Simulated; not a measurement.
## A trial form of Sb2Te2O3

The calculation used DFT PBE, scalar-relativistic, plane waves, PAW. Cutoff 420 eV, Gaussian smearing, Γ-centred meshes. Cell and atoms relax first on a coarse mesh, the cell is then made exact in the group found at 0.06 to 0.08 Å, and last on a converged mesh; the steps can't lower the symmetry of their start. No spin polarisation.

The guess for Sb2Te2O3 was proposed by analogy with related compounds (Pcc2, No. 27). Its size is a guess.

Space group Pcc2 (No. 27). a = 6.600 Å, b = 8.350 Å, c = 5.420 Å, α = 90.00°, β = 90.00°, γ = 90.00°
```
atom  site  symmetry       x       y       z
  Sb    4e         1  0.8470  0.1820  0.6790
  Te    4e         1  0.6520  0.6200  0.5200
   O    4e         1  0.9230  0.2860  0.3610
   O    2a       ..2  0.0000  0.0000  0.5290
```

The zero of energy is the elements' standard structures at the same level (O₂ as a molecule); no fitted shifts are applied.

Problem. What does it relax into?

Solution. The symmetry stays Pcc2 (No. 27). The volume per atom grows by 44.3 %, from 21.3 to 30.8 Å³. The shortest distance goes from 1.99 Å (Sb–O) to 2.01 Å (Sb–O). Conventional cell: a = 8.322 Å, b = 8.970 Å, c = 5.773 Å. Sb has 3 O at 2.01–2.02 Å; around Te lie 1 Te at 2.79 Å, 2 Te at 3.02 Å and 1 O at 3.06 Å; O on a site of symmetry 1 has 2 Sb at 2.01 Å, 1 O at 2.72 Å, 3 O at 3.00–3.15 Å and 1 Te at 3.06 Å; O on a site of symmetry 2 is surrounded by 2 Sb at 2.02 Å.

```cif
data_structure
_symmetry_space_group_name_H-M 'Pcc2'
_symmetry_Int_Tables_number 27
_cell_length_a 8.3220
_cell_length_b 8.9705
_cell_length_c 5.7733
_cell_angle_alpha 90.000
_cell_angle_beta 90.000
_cell_angle_gamma 90.000
_cell_volume 430.99
loop_
_atom_site_label
_atom_site_type_symbol
_atom_site_symmetry_multiplicity
_atom_site_Wyckoff_symbol
_atom_site_fract_x
_atom_site_fract_y
_atom_site_fract_z
_atom_site_occupancy
Sb1 Sb 4 e 0.88334 0.18064 0.61949 1
Te1 Te 4 e 0.65874 0.55018 0.63695 1
O1 O 4 e 0.94988 0.27760 0.32037 1
O2 O 2 a 0.00000 0.00000 0.49537 1
```

Problem. How does it come out in energy, and is it a metal?

Solution.

| Property | Result |
| --- | --- |
| Energy over the elements | −0.817 eV/atom |
| Gap on the 4×4×6 mesh of the 14-atom cell | 0.70 eV |

Whether it is stable depends on the other phases of the system, which aren't compared here.

The last run used Gaussian smearing of 0.02 eV. Spin–orbit coupling, which can matter for Sb and Te, is left out. Kohn–Sham gaps at this level usually fall short of measured ones. The missing spin–orbit coupling can work the other way here. The reference form of Te is held partly by dispersion forces, which this level lacks. With its atoms moved at random it went lower on a coarse mesh, which no converged run confirmed.

Time and hardware: of two of the runs behind this (PBE cell relaxation; inputs of 14 atoms), the shorter took 4.2 min of wall time and the longer 5.1 min, on 1 to 4 threads of Arm Neoverse V2. Launch command of the longer: `dft run input.yaml --threads 4 --pin off --max-ram 10240MiB --backend cpu --events-out ev --progress --plain --runs-dir out`. The hosts were shared, and the program was a development build.
